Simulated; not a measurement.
# F started on a N site in wurtzite GaN, 96 atoms, charge −1

All numbers come from an electronic-structure code (PAW, plane waves, no spin–orbit coupling) at the single k point (¼, ¼, ¼) without its symmetry partners. The atoms were relaxed with PBEsol in a fixed cell; other functionals are single points on those atoms unless said otherwise. The valence top and gap of the host come from its small cell on a dense mesh, with the band extrema sought between the mesh points, lined up by the mean potential, PBEsol gap 1.87 eV, r²SCAN gap 2.35 eV. The charge correction uses an assumed dielectric constant of 9.5.

Cell: a = 9.548 Å, b = 11.025 Å, c = 10.371 Å, α = 90.00°, β = 90.00°, γ = 90.00°.

Nearest atoms after relaxation, from the placed atom (for vacancies from the middle of the vacant sites): Ga at 1.94 Å, Ga at 1.99 Å, Ga at 2.19 Å, N at 2.52 Å, N at 2.57 Å, N at 2.68 Å, Ga at 2.75 Å, N at 2.78 Å.

Chemical potentials μ are those of reference phases of the elements at zero temperature by the same functional (the usual solids, diamond for C, grey Sn, and the molecules H2, N2, O2, F2, Cl2, Br2 and S8).

```csv
functional,E(defect) − E(host) − Σ nμ + q·E_VBM (eV),monopole (eV),alignment (eV),formation energy at E_F = VBM (eV),moment (μB),"wall time, shared host"
PBEsol,3.49,0.21,-0.02,3.68,0.0,42 s on NVIDIA H100 (relaxation)
```

Estimate the formation energy and moment that r²SCAN gives on these atoms.

4.22 eV at E_F = VBM (4.03 eV before the monopole term 0.21 eV and the alignment -0.02 eV), moment 0.7 μB.

r²SCAN one-electron levels near the gap (the ten most localised at most), from the host's valence top, not corrected for the charge's images:

```csv
level (eV),spin,filling,atoms sharing it,element of the atom with most weight
-0.29,up,1.00,60.7,spread
-0.28,down,1.00,60.8,spread
-0.20,up,1.00,60.6,spread
-0.19,down,1.00,60.6,spread
1.24,up,1.00,9.0,Ga
1.27,down,1.00,9.0,Ga
```

The charge may sit partly in a band of the host, at the cell's one k point and not at the band edge; then the formation energy is too high and the charge correction doesn't apply as it stands.

All elements are taken at their own reference at once; growth conditions shift these energies, within the limits that competing phases set.

One k point and a cell of this size can leave errors of several tenths of an eV in such numbers.
